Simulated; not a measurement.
## Polymorphs of Al3InSb4

The calculation used DFT PBE, scalar-relativistic, plane waves, PAW. Settings: cutoff 420 eV, Γ-centred meshes spaced at most about 0.3 Å⁻¹ (2π included), Gaussian smearing. No spin polarisation.

Energies over the elements count from the elements' standard structures at the same level, with no fitted energy shifts.

Temperature and zero-point effects are left out. Larger cells and other orderings weren't all tried, so the list isn't exhaustive. These runs have no spin–orbit coupling, which can matter for Sb. Kohn–Sham gaps at this level usually fall short of measured ones. The missing spin–orbit coupling can work the other way here.

Invented guesses were relaxed alike, and ends that match in structure were merged. ΔE counts from the first row. Coordination counts Sb atoms around Al and In (those within 1.25 times the shortest such distance or 1.15 times the sum of covalent radii). The ends were matched against large subsets of the Crystallography Open Database and the Materials Project, so a missing match doesn't prove that a structure is unreported.

| # | reached from | type and space group | atoms | Å³/atom | coordination | ΔE (meV/atom) | gap on mesh (eV) | in databases | checks |
| --- | --- | --- | --- | --- | --- | --- | --- | --- | --- |
| 1 | Al and In ordered on zinc blende sites | I-42m (No. 121) | 8 | 31.6 | Al 4, In 4 | 0 | 0.79 | no match | - |
| 2 | Al and In ordered on zinc blende sites | P-43m (No. 215) | 8 | 31.6 | Al 4, In 4 | 6 | 0.79 | no match | no imaginary mode at Γ (other wave vectors untested) |
| 3 | Al and In ordered on zinc blende sites | P-4m2 (No. 115) | 8 | 31.6 | Al 4, In 4 | 7 | 0.72 | no match | - |
| 4 | Al and In ordered on wurtzite sites | P3m1 (No. 156) | 8 | 31.6 | Al 4, In 4 | 18 | 0.54 | no match | - |

The lowest: Space group I-42m (No. 121), tetragonal, a = 6.322 Å, c = 12.634 Å. Al on a site of symmetry -42m has 4 Sb at 2.69 Å; Al on a site of symmetry -4 is surrounded by 4 Sb at 2.71 Å; around In lie 4 Sb at 2.85 Å; Sb has 3 Al at 2.69–2.71 Å and 1 In at 2.85 Å. Its energy over the elements is −0.158 eV/atom. Whether it is stable depends on the other phases of the system, which aren't compared here. An observed structure of this formula, if there is one, may be missing.

```cif
data_structure
_symmetry_space_group_name_H-M 'P 1'
_symmetry_Int_Tables_number 1
_cell_length_a 7.7387
_cell_length_b 7.7387
_cell_length_c 7.7387
_cell_angle_alpha 131.781
_cell_angle_beta 131.781
_cell_angle_gamma 70.575
_cell_volume 252.48
loop_
_atom_site_label
_atom_site_type_symbol
_atom_site_fract_x
_atom_site_fract_y
_atom_site_fract_z
_atom_site_occupancy
Al1 Al 0.50000 0.50000 0.00000 1
Al2 Al 0.25000 0.75000 0.50000 1
Al3 Al 0.75000 0.25000 0.50000 1
In1 In 0.00000 0.00000 0.00000 1
Sb1 Sb 0.86843 0.86843 0.47805 1
Sb2 Sb 0.39038 0.39038 0.52195 1
Sb3 Sb 0.13157 0.60962 0.00000 1
Sb4 Sb 0.60962 0.13157 0.00000 1
```

The second: Space group P-43m (No. 215), cubic, a = 6.323 Å. Around Al lie 4 Sb at 2.71 Å; In has 4 Sb at 2.83 Å; Sb is surrounded by 3 Al at 2.71 Å and 1 In at 2.83 Å. Counting Sb atoms around Al and In, the first and the second both have Al 4, In 4. Shaken at random and relaxed again, row 1 came back. Shaken at random and relaxed again, row 2 came back. Shaken at random and relaxed again, row 3 came back. Cells without such a test can be saddle points.

```
Al In Sb
1.0
     6.32336    0.00000    0.00000
     0.00000    6.32336    0.00000
     0.00000    0.00000    6.32336
Al In Sb
3 1 4
Direct
  0.50000 0.50000 0.00000
  0.50000 0.00000 0.50000
  0.00000 0.50000 0.50000
  0.00000 0.00000 0.00000
  0.74134 0.74134 0.74134
  0.74134 0.25866 0.25866
  0.25866 0.74134 0.25866
  0.25866 0.25866 0.74134
```

Some candidate types were left out of the draw beforehand, so a known form may be missing.
